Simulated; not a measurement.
# An added O started as a split pair with an O atom in corundum Al2O3, 121 atoms, charge −2

All numbers come from an electronic-structure code (PAW, plane waves, no spin–orbit coupling) at the single k point (¼, ¼, ¼) without its symmetry partners. The atoms were relaxed with PBEsol in a fixed cell; other functionals are single points on those atoms unless said otherwise. The valence top and gap of the host come from its small cell on a dense mesh, with the band extrema sought between the mesh points, lined up by the mean potential, PBEsol gap 6.03 eV, HSE06 gap 7.99 eV. The charge correction uses an assumed dielectric constant of 10.

Cell: a = 9.548 Å, b = 9.548 Å, c = 13.014 Å, α = 90.00°, β = 90.00°, γ = 120.00°.

Nearest atoms after relaxation, from the placed atom (for vacancies from the middle of the vacant sites): Al at 1.79 Å, Al at 1.86 Å, Al at 1.88 Å, Al at 1.95 Å, O at 2.19 Å, O at 2.37 Å, O at 2.46 Å, O at 2.52 Å.

Chemical potentials μ are those of reference phases of the elements at zero temperature by the same functional (the usual solids, diamond for C, grey Sn, and the molecules H2, N2, O2, F2, Cl2, Br2 and S8).

```tsv
functional	E(defect) − E(host) − Σ nμ + q·E_VBM (eV)	monopole (eV)	alignment (eV)	formation energy at E_F = VBM (eV)	moment (μB)	wall time, shared host
PBEsol	9.26	0.77	-0.26	9.77	0 (no spin)	13 s on NVIDIA GB200 (relaxation)
HSE06	11.99	0.77	-0.26	12.50	0 (no spin)	22 s on NVIDIA GB200
```

HSE06 one-electron levels near the gap (the ten most localised at most), from the host's valence top, not corrected for the charge's images:

| level (eV) | spin | filling | atoms sharing it | element of the atom with most weight |
| --- | --- | --- | --- | --- |
| -0.24 | both | 2.00 | 47.2 | spread |
| -0.22 | both | 2.00 | 54.9 | spread |
| -0.18 | both | 2.00 | 49.7 | spread |
| -0.13 | both | 2.00 | 24.1 | O |
| -0.09 | both | 2.00 | 32.6 | O |
| 0.01 | both | 2.00 | 19.3 | O |
| 0.06 | both | 2.00 | 19.3 | O |
| 0.81 | both | 2.00 | 7.5 | O |
| 0.87 | both | 2.00 | 7.6 | O |
| 1.25 | both | 2.00 | 4.9 | O |

All elements are taken at their own reference at once; growth conditions shift these energies, within the limits that competing phases set.

One k point and a cell of this size can leave errors of several tenths of an eV in such numbers.

The added oxygen no longer forms a peroxide pair: its nearest oxygen is at 2.19 Å, far beyond an O–O single bond, while its shortest Al contacts, from 1.79 Å, are ordinary Al–O bonds. This is what two extra electrons should do, since they fill the antibonding σ* orbital of a peroxide unit and leave two separate oxide ions.

The filled, oxygen-dominated levels from 0.81 to 1.25 eV lie low in the HSE06 gap. They are probably 2p lone-pair states of the crowded oxide ions, pushed above the valence band by repulsion between close anions and a weaker electrostatic potential than at a regular oxygen site.

The high formation energies at the valence top reflect the cost of taking two electrons from there. This cost falls as the Fermi level rises, so the charge state is favoured by electron-rich conditions. The larger HSE06 value probably reflects mainly its deeper valence top. Without the neutral and singly charged states, neither an acceptor level nor the Fermi-level range where this ion prevails can be given.
